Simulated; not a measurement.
# Thickness series of a MgB2/Be2C/MgB2 junction, part 4 of 7

How fast does the current through MgB2/Be2C/MgB2 fall with each added layer? Both electrodes are MgB2 AlB2(0001); the barrier is Be2C fluorite(111) (whole trilayers). In the first transport cell, after relaxation, the nearest pair of electrode and barrier is B–C at 2.04 Å, along the normal, at the lower face and B–C at 2.04 Å, along the normal, at the upper one. All share a net of side 3.07 Å, which strains the lower electrode by +0.0 % and the barrier by +0.3 %, against typed lattice constants near PBE's. The first steps treat the bulk electrodes alone.

PBE DFT, plane waves, PAW files (the session's first sound run).

So far, transmission at the Fermi level (a spin, zone mean): step 4 (transmission over a wide range of energy) 0.0330.

**5. Conductance on a fine mesh, atomic planes in the barrier 6, gap between the electrodes 6.83 Å**

Level of this step: PBE DFT, plane waves, PAW files; ballistic transmission by layer matching between semi-infinite leads.

System of this step: MgB2/Be2C/MgB2. The cell holds 52 atoms: 32 B, 14 Mg, 4 Be and 2 C. Its edges and angles: a = 3.070 Å, b = 3.070 Å, c = 70.207 Å, α = 90.0°, β = 90.0°, γ = 120.0°. Regions: left electrode, 23 atoms (16 B and 7 Mg); barrier, 6 atoms (4 Be and 2 C); right electrode, 23 atoms (16 B and 7 Mg). Vacuum lies along c.

The conductance needs T(E) within ten thermal energies of the Fermi level, on steps under 1.5 kT, and a finer mesh (30×30), since the current can rest on few wavevectors.

input.yaml reads:

```yaml
crystal:
  lattice:
    - [3.07, 0.0, 0.0]
    - [-1.535, 2.6586979896, 0.0]
    - [0.0, 0.0, 70.2068430317]
  atoms:
    - { symbol: B, position: [0.33333333, 0.66666667, 0.0997053805] }
    - { symbol: B, position: [0.66666667, 0.33333333, 0.0997053805] }
    - { symbol: Mg, position: [0.0, 0.0, 0.1247892865] }
    - { symbol: B, position: [0.33333333, 0.66666667, 0.1498731925] }
    - { symbol: B, position: [0.66666667, 0.33333333, 0.1498731925] }
    - { symbol: Mg, position: [0.0, 0.0, 0.1749570984] }
    - { symbol: B, position: [0.33333333, 0.66666667, 0.2000410044] }
    - { symbol: B, position: [0.66666667, 0.33333333, 0.2000410044] }
    - { symbol: Mg, position: [0.0, 0.0, 0.2251249104] }
    - { symbol: B, position: [0.33333333, 0.66666667, 0.2502088163] }
    - { symbol: B, position: [0.66666667, 0.33333333, 0.2502088163] }
    - { symbol: Mg, position: [0.0, 0.0, 0.2752927223] }
    - { symbol: B, position: [0.33333333, 0.66666667, 0.3003766283] }
    - { symbol: B, position: [0.66666667, 0.33333333, 0.3003766283] }
    - { symbol: Mg, position: [0.0, 0.0, 0.3254605342] }
    - { symbol: B, position: [0.33333333, 0.66666667, 0.3505444402] }
    - { symbol: B, position: [0.66666667, 0.33333333, 0.3505444402] }
    - { symbol: Mg, position: [0.0, 0.0, 0.3756283462] }
    - { symbol: B, position: [0.33333333, 0.66666667, 0.4007122521] }
    - { symbol: B, position: [0.66666667, 0.33333333, 0.4007122521] }
    - { symbol: Mg, position: [0.0, 0.0, 0.4257961581] }
    - { symbol: B, position: [0.33333333, 0.66666667, 0.4535229201] }
    - { symbol: B, position: [0.66666667, 0.33333333, 0.4491990995] }
    - { symbol: Be, position: [0.0, 0.0, 0.4713409658] }
    - { symbol: C, position: [0.33333333, 0.66666667, 0.482637036] }
    - { symbol: Be, position: [0.66666667, 0.33333333, 0.490690511] }
    - { symbol: Be, position: [0.33333333, 0.66666667, 0.5093094847] }
    - { symbol: C, position: [0.66666667, 0.33333333, 0.5173629646] }
    - { symbol: Be, position: [0.0, 0.0, 0.5286590329] }
    - { symbol: B, position: [0.33333333, 0.66666667, 0.5508008997] }
    - { symbol: B, position: [0.66666667, 0.33333333, 0.5464770729] }
    - { symbol: Mg, position: [0.0, 0.0, 0.5742038419] }
    - { symbol: B, position: [0.33333333, 0.66666667, 0.5992877479] }
    - { symbol: B, position: [0.66666667, 0.33333333, 0.5992877479] }
    - { symbol: Mg, position: [0.0, 0.0, 0.6243716538] }
    - { symbol: B, position: [0.33333333, 0.66666667, 0.6494555598] }
    - { symbol: B, position: [0.66666667, 0.33333333, 0.6494555598] }
    - { symbol: Mg, position: [0.0, 0.0, 0.6745394658] }
    - { symbol: B, position: [0.33333333, 0.66666667, 0.6996233717] }
    - { symbol: B, position: [0.66666667, 0.33333333, 0.6996233717] }
    - { symbol: Mg, position: [0.0, 0.0, 0.7247072777] }
    - { symbol: B, position: [0.33333333, 0.66666667, 0.7497911837] }
    - { symbol: B, position: [0.66666667, 0.33333333, 0.7497911837] }
    - { symbol: Mg, position: [0.0, 0.0, 0.7748750896] }
    - { symbol: B, position: [0.33333333, 0.66666667, 0.7999589956] }
    - { symbol: B, position: [0.66666667, 0.33333333, 0.7999589956] }
    - { symbol: Mg, position: [0.0, 0.0, 0.8250429016] }
    - { symbol: B, position: [0.33333333, 0.66666667, 0.8501268075] }
    - { symbol: B, position: [0.66666667, 0.33333333, 0.8501268075] }
    - { symbol: Mg, position: [0.0, 0.0, 0.8752107135] }
    - { symbol: B, position: [0.33333333, 0.66666667, 0.9002946195] }
    - { symbol: B, position: [0.66666667, 0.33333333, 0.9002946195] }
kpoints:
  mp_grid: { grid: [12, 12, 1] }
scf:
  occupations: { method: fermi_dirac, width: 0.1 }
  max_iter: 150
hamiltonian:
  xc: pbe
output:
  transmission:
    kmesh: [30, 30]
    e_range: [-0.26, 0.27]
    de: 0.0375
    leads: [[9, 12], [40, 43]]
```

Launch:

```console
> dft run input.yaml --threads 4 --pin off --max-ram 18432MiB --backend cpu --events-out ev --progress --plain --runs-dir out
```

Numbers of over 12 decimals in the logs are rounded to 6 here.

What it wrote:

```text
[...]
Crystal: 52 atoms, lattice volume = 573.042 Å³
Basis set: ecut = 420 eV, 11155 PW (Γ)
Bands: 178, of which v1, the nominal top of the filled ones, is band 126 counted from 1 (125 counted from 0)
Symmetry: 12 space group operations
[...]
k-points: 19 of 144
[...]
SCF iter   1: F=—  HF=-32796.649262 eV  |F-HF|=—  |Δ(HF+E_count)|=         —  Δρ=7.70e-3  dr2=6.91e1  ethr=1.77e-3  ⟨swp⟩=7.8  Hψ=15912  notcnv=0  defer=464
[...]
SCF iter   8: F=-32796.384069 eV  HF=-32796.384069 eV  |F-HF|=2.72e-8  |Δ(HF+E_count)|=   4.79e-8  Δρ=9.55e-7  dr2=3.33e-8  ethr=3.97e-11  ⟨swp⟩=23.1  Hψ=20284  notcnv=0
SCF 1 converged in 8 iterations: F = -32796.384069 eV  dr2 = 3.33e-8
[...]
transmission: 487 of 4823 steps passed
transmission: 968 of 4823 steps passed
[...]
transmission: 4823 of 4823 steps passed
SCF converged after 8 iterations
Free energy (F): -32796.384069 eV
[...]
Internal energy: -32795.965634 eV  (E = F + TS)
E sigma→0 (E₀):  -32796.174852 eV
Entropy (-TS):   -0.418435 eV (-8.047 meV/atom)
Fermi energy:    6.670139 eV
[...]
--- Band table (eV; the first three rows and the last of 19) ---
  k-point 0: bands = [... 122 lower, 7.4921, 7.4921, 7.9796, 7.9796, 7.9796, 7.9796, 8.6795, 8.7351, ... 48 higher]
  k-point 1: bands = [... 122 lower, 7.1617, 7.3136, 7.4452, 7.4453, 7.7175, 7.7175, 8.7877, 8.8376, ... 48 higher]
  k-point 2: bands = [... 122 lower, 6.4756, 6.4776, 6.8751, 7.0567, 7.1266, 7.1266, 9.1173, 9.1500, ... 48 higher]
  k-point 18: bands = [... 122 lower, 5.7927, 5.7927, 6.2380, 6.2380, 6.5044, 6.5044, 6.9507, 6.9507, ... 48 higher]
--- Transmission ---
  basis      : 73 plane waves across, 53 finite elements along
  points     : 91, standing for a mesh of 30 x 30
  filling    : by the input's occupations and mesh, since the crystals that have channels conduct as metals do. If one of these is a semiconductor, that mesh has misplaced its level
[...]
filled         : 7.4 meV under the level at which it is neutral
    channels       : 7.577778e-1 a spin
    conductance    : 7.1364e14 S/m² at 300 K; may be off by some 0.0 % by where its bands' edges are placed, 5.0 % from the k-mesh, 0.1 % from the distance to neutral
    slowest decay  : 0.0510 /Å at (0.1000, 0.0000)
[...]
filled         : 8.7 meV under the level at which it is neutral
    channels       : 7.577778e-1 a spin
[...]
slowest decay  : 0.0508 /Å at (0.1000, 0.0000)
  junction   : crystal 0 to crystal 1, 19.02 to 50.57 Å
    transmission   : 1.769127e-1 a spin
    conductance    : 1.6667e14 S/m² at 300 K (1.8023e14 on every other point, 1.6793e14 on every other energy)
    error estimate : 0.8 % from the energy spacing and 2.6 % from band edges of the leads and from resonances (wavevectors taken as independent; lower de), 14.8 % from the k-mesh, 19.8 % from the steps of its leads' Hamiltonians or their offsets (lay more layers), 0.6 % from the distance to neutral
    resistance     : 4.5989e-3 Ω µm² beyond half of each lead's own
```

Run time: 88 s. Hardware: 4 threads of Arm Neoverse V2, shared host; peak memory 3 GiB; 5.4 min of CPU time.

This step gave:

- free energy: -32796.3841 eV
- Fermi energy: 6.670 eV
- transmission at the Fermi level (a spin, zone mean): 0.1769
- channels of the lower lead: 0.7578
- channels of the upper lead: 0.7578
- potential step in the lower lead: 20.1 meV
- ballistic conductance of the lower lead: 7.14e14 S/m²
- potential step in the upper lead: 16.4 meV
- ballistic conductance of the upper lead: 7.13e14 S/m²
- junction conductance: 1.67e14 S/m²
- error estimates by source, in the log's order: 0.8, 2.6, 14.8, 19.8, 0.6 %
- resistance-area product beyond the leads: 0.004599 Ω um²

One spin. Table of transmission, zone mean by energy, zero at the Fermi level:

```tsv
energy (eV)	transmission, zone mean
-0.260	0.149
-0.223	0.153
-0.185	0.141
-0.147	0.150
-0.110	0.151
-0.072	0.161
-0.035	0.172
0.003	0.177
0.040	0.182
0.077	0.183
0.115	0.175
0.152	0.176
0.190	0.176
0.228	0.177
0.265	0.171
```

One spin. Table of open channels, zone mean, lower lead = upper lead by energy, zero at the Fermi level:

```tsv
energy (eV)	open channels, zone mean, lower lead = upper lead
-0.260	0.751
-0.223	0.758
-0.185	0.758
-0.147	0.764
-0.110	0.744
-0.072	0.731
-0.035	0.764
0.003	0.758
0.040	0.744
0.077	0.731
0.115	0.711
0.152	0.698
0.190	0.651
0.228	0.654
0.265	0.661
```

Transmission over k1 and k2. At 0.0025 eV from the Fermi level.

Values, 12 rows by 16 columns, each cell a mean:
```
0.438 0.526 0.410 0.075 0.000 0.050 0.366 0.379 0.417 0.390 0.282 0.243 0.230 0.230 0.245 0.291
0.701 0.138 0.001 0.000 0.000 0.000 0.000 0.000 0.048 0.292 0.539 0.257 0.142 0.119 0.147 0.259
0.415 0.000 0.000 0.000 0.000 0.000 0.000 0.000 0.000 0.000 0.000 0.275 0.352 0.157 0.140 0.255
0.372 0.000 0.000 0.000 0.000 0.000 0.000 0.000 0.000 0.000 0.000 0.000 0.157 0.365 0.212 0.262
0.658 0.072 0.000 0.000 0.000 0.100 0.530 0.397 0.291 0.118 0.000 0.000 0.000 0.279 0.495 0.303
0.419 0.281 0.002 0.000 0.000 0.100 0.332 0.000 0.010 0.261 0.160 0.000 0.000 0.003 0.235 0.430
0.345 0.480 0.199 0.000 0.000 0.000 0.220 0.300 0.010 0.045 0.487 0.000 0.000 0.000 0.016 0.483
0.428 0.276 0.517 0.124 0.000 0.000 0.000 0.097 0.291 0.367 0.258 0.000 0.000 0.000 0.000 0.297
0.559 0.193 0.189 0.391 0.190 0.000 0.000 0.000 0.000 0.000 0.000 0.000 0.000 0.000 0.000 0.000
0.516 0.180 0.120 0.150 0.329 0.318 0.150 0.000 0.000 0.000 0.000 0.000 0.000 0.000 0.000 0.201
0.384 0.213 0.154 0.141 0.166 0.254 0.498 0.357 0.116 0.019 0.000 0.000 0.000 0.003 0.092 0.578
0.326 0.330 0.377 0.453 0.481 0.421 0.365 0.361 0.416 0.499 0.463 0.291 0.318 0.507 0.575 0.432
```
Columns: k1 (b1) from -0.5 to 0.467; rows upwards: k2 (b2) from -0.5 to 0.467.

G = 1.7e14 S/m² (1/G = 0.00600 Ω µm²). The largest error estimate is 20 %, from the leads' potential steps. In the worse lead the potential repeats within 20 meV, which the program lets pass, though it still puts 20 % of error on the junction's conductance through them. By hand, Landauer's formula with T at one energy: G = (e²/h) ΣT / A = 3.874e-5 S × 0.354 / 8.162 Å² = 1.7e14 S/m², with T summed over both spins. The printed value averages T over the Fermi window and is 0.99 times this.

(Continued in part 5 of 7.)

[Logs are printed without paths, hosts, clocks, repeated set-up lines and the standing remarks that a program may print on its own settings, such as how far it seeks lower states.]

[Hosts, paths, dates, database ids (printed as entryN), source tags and the programs' standing remarks are cut or masked in the printed files.]
